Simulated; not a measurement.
# What a trial cell of BeOs₃ relaxes into

Method: DFT PBE, scalar-relativistic, plane waves, PAW. Cutoff 420 eV, Γ-centred k mesh, Gaussian smearing, no spin polarisation in the final step.

The start puts BeOs₃ on the BiF3 (D0_3) structure type (Fm-3m, No. 225), with Be in place of Bi, Os in place of F, at a guessed volume.

```
Be Os
1.0
     0.00000    3.00534    3.00534
     3.00534    0.00000    3.00534
     3.00534    3.00534    0.00000
Be Os
1 3
Direct
  0.00000 0.00000 0.00000
  0.50000 0.50000 0.50000
  0.25000 0.25000 0.25000
  0.75000 0.75000 0.75000
```

Cell and atoms relax at zero pressure; the relaxation can't lower the symmetry of the start. After a coarse first stage the cell is made exact in the group found at 0.06 Å.

The zero of energy is the elements' standard structures at the same level; no fitted shifts are applied.

(1) What does it relax into?

(2) What are its volume, energy, density and gap?

Answers

(1) It keeps Fm-3m (No. 225). The result has the BiF3 (D0_3) structure. Conventional cell: a = 5.975 Å. Be has 8 Os at 2.59 Å and 6 Os at 2.99 Å; around Os on Wyckoff site b (1 atom of the primitive cell) lie 8 Os at 2.59 Å and 6 Be at 2.99 Å; Os on Wyckoff site c (2 atoms of the primitive cell) has 4 Be at 2.59 Å, 4 Os at 2.59 Å and 6 Os at 2.99 Å.

Space group Fm-3m (No. 225). a = 5.975 Å, b = 5.975 Å, c = 5.975 Å, α = 90.00°, β = 90.00°, γ = 90.00°
| atom | site | symmetry | x | y | z |
| --- | --- | --- | --- | --- | --- |
| Be | 4a | m-3m | 0.0000 | 0.0000 | 0.0000 |
| Os | 4b | m-3m | 0.5000 | 0.0000 | 0.0000 |
| Os | 8c | -43m | 0.2500 | 0.7500 | 0.7500 |

(2) The volume per atom is 13.33 Å³ and the density is 18.05 g/cm³. The energy over the elements is 0.37 eV/atom and the gap on the 14×14×14 mesh is 0 eV (a metal).

The final run used a 14×14×14 mesh on its 4-atom cell and 0.10 eV smearing. The k mesh leaves about 4 meV/atom of noise in metals. Spin–orbit coupling is left out. A structure relaxed within its symmetry needn't be a true minimum.

Cost: 3 runs of about 0.64 core-minutes in all, on Arm Neoverse V2 (shared hosts).